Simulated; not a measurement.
## As vacancy in LaCrAsO

Level of theory: PBEsol, collinear spin, scalar-relativistic; plane waves to 420 eV (PAW set soft_2), k-mesh 4×4×3 shifted by half a step.

The relaxed host crystal (no gap at this level of theory):

```cif
data_structure
_symmetry_space_group_name_H-M 'P 1'
_symmetry_Int_Tables_number 1
_cell_length_a 4.0544
_cell_length_b 4.0544
_cell_length_c 8.6631
_cell_angle_alpha 90.000
_cell_angle_beta 90.000
_cell_angle_gamma 90.000
_cell_volume 142.40
loop_
_atom_site_label
_atom_site_type_symbol
_atom_site_fract_x
_atom_site_fract_y
_atom_site_fract_z
_atom_site_occupancy
La1 La 0.50000 0.00000 0.13866 1
La2 La 0.00000 0.50000 0.86134 1
Cr1 Cr 0.00000 0.00000 0.50000 1
Cr2 Cr 0.50000 0.50000 0.50000 1
O1 O 0.00000 0.00000 0.00000 1
O2 O 0.50000 0.50000 0.00000 1
As1 As 0.50000 0.00000 0.65180 1
As2 As 0.00000 0.50000 0.34820 1
```

Supercell of 16 atoms, rows of the matrix [[-1,-1,0],[1,-1,0],[0,0,1]] times the cell vectors; As vacancy at (0.500, 0.000, 0.652) in fractions of the cell above. Atoms are relaxed at the host's cell. The cell loses 1 of its 4 As, so this is a heavily defective crystal.

**Question.** How does the lattice relax around the defect?

**Answer.** Distances from the empty As site (Å), by shell of the perfect crystal:

```csv
shell,perfect crystal,"relaxed, charge 0"
4 Cr,2.42,2.34
```

```
charge  moment of the cell (μB)  gap of the cell on the mesh (eV)
     0                    11.06                              0.00
```

At charge 0 the unpaired electrons sit on atoms with moments (μB): 4 Cr of 2.43.

Formation energy of the neutral defect: 4.27 eV, taking atoms from and to the elements' standard states (no corrections for gases), so it belongs to those chemical potentials alone.

Caveats: small supercell, so energies and levels can be off by tenths of an eV; the atoms kept the symmetry of the start, so a distorted state could lie lower.

Wall-clock times, where recorded: PBEsol single point (16 atoms), 7.7 s; PBEsol cell relaxation (2 runs, 8 atoms), 33 to 76 s each; PBEsol relaxation (15 atoms), 68 s. They ran on 8 threads of Arm Neoverse V1. Launch command: `dft run input.yaml --threads 8 --pin off --max-ram 14336MiB --backend cpu --events-out ev --progress --plain --runs-dir out`. Each time covers all that its run computed. The machines were shared with other jobs. The program was a development build.
